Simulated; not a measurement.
All numbers below come from an electronic-structure code, DFT PBE, scalar-relativistic, plane waves, PAW. All cells share a 420 eV cutoff and Γ-centred k meshes spaced at most about 0.3 Å⁻¹ (about 0.25 or finer for metals, 2π included). Spin is collinear in cells that carry moments; the others ran without spin or lost their moments.

All energies are static (0 K, no zero-point motion).

Two forms of Al₃VN₄ were relaxed alike.

A. (no moments) Space group P-6m2 (No. 187), hexagonal, a = 2.816 Å, c = 10.348 Å. Al on a site of symmetry 3m has 6 N at 2.07 Å, 1 Al at 2.58 Å and 1 V at 2.59 Å; Al on a site of symmetry -6m2 has 6 N at 2.08 Å; around V lie 6 N at 2.09 Å and 2 Al at 2.59 Å; N on its first site is surrounded by 3 Al at 2.07 Å and 3 V at 2.09 Å; N on its second site has 6 Al at 2.07–2.08 Å.

B. (parallel moments up to 0.7 μB) Space group P4/mmm (No. 123), tetragonal, a = 2.866 Å, c = 8.378 Å. Al on a site of symmetry 4mm is surrounded by 6 N at 2.03–2.13 Å, 8 Al at 2.87–2.89 Å and 4 V at 2.94 Å; around Al on a site of symmetry 4/mmm lie 6 N at 2.03–2.04 Å; V is surrounded by 4 N at 2.03 Å, 2 N at 2.15 Å, 4 V at 2.87 Å and 8 Al at 2.94 Å; around N on a site of symmetry 4/mmm lie 6 Al at 2.03–2.06 Å; N on a site of symmetry 4mm has 5 Al at 2.03–2.04 Å and 1 V at 2.15 Å; 1 more site not described.

Question: Which is lower in energy, and by how much?

Answer: B is lower, by 0.36 eV/atom. A has Al and V ordered on tungsten carbide sites, space group P-6m2 (No. 187), 8.9 Å³/atom and a gap of 0.12 eV on its mesh; B has Al and V ordered on rock salt sites, space group P4/mmm (No. 123), 8.6 Å³/atom and no gap. Their magnetic states differ too, which can make part of the margin. The denser one is the lower, and pressure would at first widen the difference. Both come from invented guesses.

Kohn–Sham gaps at this level usually fall short of measured ones. Another magnetic order may lie lower. Cells relaxed within their symmetry can be saddle points.
